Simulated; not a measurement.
Theory: DFT PBE, scalar-relativistic, plane waves, PAW. All cells share a 420 eV cutoff and Γ-centred k meshes spaced at most about 0.3 Å⁻¹ (about 0.25 or finer for metals, 2π included). No spin polarisation.

Temperature and zero-point effects are left out.

Question: Which of these relaxed structures of Li₃ZrN₂ is the lowest in energy?
A.

```
Li Zr N
1.0
     3.18136    0.00000    0.00000
    -1.59068    2.75514    0.00000
     0.00000    0.00000    9.96764
Li Zr N
3 1 2
Cartesian
  1.5907 0.9184 2.7492
  1.5907 0.9184 7.2184
  0.0000 0.0000 0.0000
  0.0000 0.0000 4.9838
  0.0000 1.8368 6.2826
  0.0000 1.8368 3.6851
```

B.

```
Li Zr N
1.0
     4.20572    0.00000    0.00000
     0.00000    4.20572    0.00000
     0.00000    0.00000    4.32243
Li Zr N
3 1 2
Direct
  0.00000 0.00000 0.00000
  0.50000 0.00000 0.53488
  0.00000 0.50000 0.46512
  0.50000 0.50000 0.00000
  0.50000 0.00000 0.10077
  0.00000 0.50000 0.89923
```

Answer: A. The other, B, lies 21 meV/atom higher. Forms: A P-6m2; B P-4m2. Counting N atoms around Li and Zr (those within 1.25 times the shortest such distance or 1.15 times the sum of covalent radii, 1.27 where that leaves under three; a plus sign parts nearer from farther groups; the shortest distance is added where it exceeds 1.18 times the sum of covalent radii; a slash parts the counts of unlike sites): A has Li 3/6 from 4.1 Å, Zr 6; B has Li 1+1/4, Zr 4. Both come from invented guesses. The lowest form computed isn't among them: it has space group P4mm (No. 99), 14.6 Å³/atom and lies 17 meV/atom below the best shown.

For metals, differences of a few meV/atom aren't resolved. Cells relaxed within their symmetry can be saddle points. Some structure types and database cells were kept out of the candidates from the start, so a known form may be missing.
